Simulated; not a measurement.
Level of theory: DFT PBE, scalar-relativistic, plane waves, PAW. All cells share a 420 eV cutoff and Γ-centred k meshes spaced at most about 0.3 Å⁻¹ (about 0.25 or finer for metals, 2π included). No spin polarisation.

These are static total energies at zero pressure.

Two relaxed structures of CsH3:

1.

```
CELL_PARAMETERS angstrom
7.98583 0.00000 0.00000
-3.99292 6.91594 0.00000
0.00000 0.00000 5.60370
ATOMIC_POSITIONS crystal
Cs 0.00000 0.00000 0.00000
H 0.66667 0.33333 0.56691
H 0.66667 0.33333 0.43309
H 0.00000 0.00000 0.50000
```

2.

```
CELL_PARAMETERS angstrom
-1.88947 1.88947 5.23223
1.88947 -1.88947 5.23223
1.88947 1.88947 -5.23223
ATOMIC_POSITIONS crystal
Cs 0.00000 0.00000 0.00000
H 0.50000 0.50000 0.00000
H 0.75000 0.25000 0.50000
H 0.25000 0.75000 0.50000
```

Question: Which would you expect to be lower, and how large is the difference?

Answer: Cell 1 is lower, by 1.03 eV/atom. Cell 1 has space group P-6m2 (No. 187), 77.4 Å³/atom and a gap of 1.51 eV on its mesh; cell 2 has space group I4/mmm (No. 139), 18.7 Å³/atom and no gap. Counting H atoms around Cs (those within 1.25 times the shortest such distance or 1.15 times the sum of covalent radii; a plus sign parts nearer from farther groups), cell 1 has Cs 2 and cell 2 has Cs 4+8. Cell 1 holds H–H pairs as short as in free H₂ molecules (shortest 0.75 Å); in cell 2 the shortest H–H distance is 2.67 Å. Even the lower one lies +0.10 eV/atom against the reference forms of the elements (uncorrected), a margin that errors in the energy of the gaseous reference can exceed. Both come from invented guesses. The lowest form computed isn't among them: it has space group Cm (No. 8), 22.2 Å³/atom and lies 156 meV/atom below the best shown.

No dispersion correction is applied, so the spacing and binding between layers, chains or molecules are poorly described (P-6m2), and this can change margins and order among such cells. Kohn–Sham gaps at this level usually fall short of measured ones. With hydrogen, zero-point motion can shift such differences by 10 meV/atom or more. Cells relaxed within their symmetry can be saddle points. Some types were kept out of the candidates beforehand, so the set may lack a known form.
